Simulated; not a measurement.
Level of theory: DFT PBE, scalar-relativistic, plane waves, PAW. Settings: cutoff 420 eV, Γ-centred meshes spaced at most about 0.3 Å⁻¹, and about 0.25 Å⁻¹ or finer for metals (2π included), Gaussian smearing. No spin polarisation.

Temperature and zero-point effects are left out.

Two forms of Mo3As were relaxed alike.

A.

```yaml
crystal:
  lattice:
    - [0.00000, 3.13516, 3.13516]
    - [3.13516, 0.00000, 3.13516]
    - [3.13516, 3.13516, 0.00000]
  atoms:
    - { symbol: Mo, position: [0.50000, 0.50000, 0.50000] }
    - { symbol: Mo, position: [0.25000, 0.25000, 0.25000] }
    - { symbol: Mo, position: [0.75000, 0.75000, 0.75000] }
    - { symbol: As, position: [0.00000, 0.00000, 0.00000] }
```

B.

```yaml
crystal:
  lattice:
    - [4.96034, 0.00000, 0.00000]
    - [0.00000, 4.96034, 0.00000]
    - [0.00000, 0.00000, 4.96034]
  atoms:
    - { symbol: Mo, position: [0.00000, 0.50000, 0.25000] }
    - { symbol: Mo, position: [0.00000, 0.50000, 0.75000] }
    - { symbol: Mo, position: [0.25000, 0.00000, 0.50000] }
    - { symbol: Mo, position: [0.75000, 0.00000, 0.50000] }
    - { symbol: Mo, position: [0.50000, 0.75000, 0.00000] }
    - { symbol: Mo, position: [0.50000, 0.25000, 0.00000] }
    - { symbol: As, position: [0.00000, 0.00000, 0.00000] }
    - { symbol: As, position: [0.50000, 0.50000, 0.50000] }
```

Question: Which is lower in energy, and by how much?

Answer: B is lower, by 222 meV/atom. A has the BiF3 (D0_3) type, space group Fm-3m (No. 225), 15.4 Å³/atom and no gap on its mesh; B has the A15 type, space group Pm-3n (No. 223), 15.3 Å³/atom and no gap. Counting Mo atoms around As (those within 1.25 times the shortest such distance or 1.15 times the sum of covalent radii; a plus sign parts nearer from farther groups), A has As 8+6 and B has As 12. In A, Mo on a site of symmetry m-3m is surrounded by 8 Mo at 2.72 Å and 6 As at 3.14 Å; Mo on a site of symmetry -43m has 4 As at 2.72 Å, 4 Mo at 2.72 Å and 6 Mo at 3.14 Å; around As lie 8 Mo at 2.72 Å and 6 Mo at 3.14 Å. In B, Mo is surrounded by 2 Mo at 2.48 Å, 4 As at 2.77 Å and 8 Mo at 3.04 Å; around As lie 12 Mo at 2.77 Å. Both come from invented guesses.

Cells relaxed within their symmetry can be saddle points.
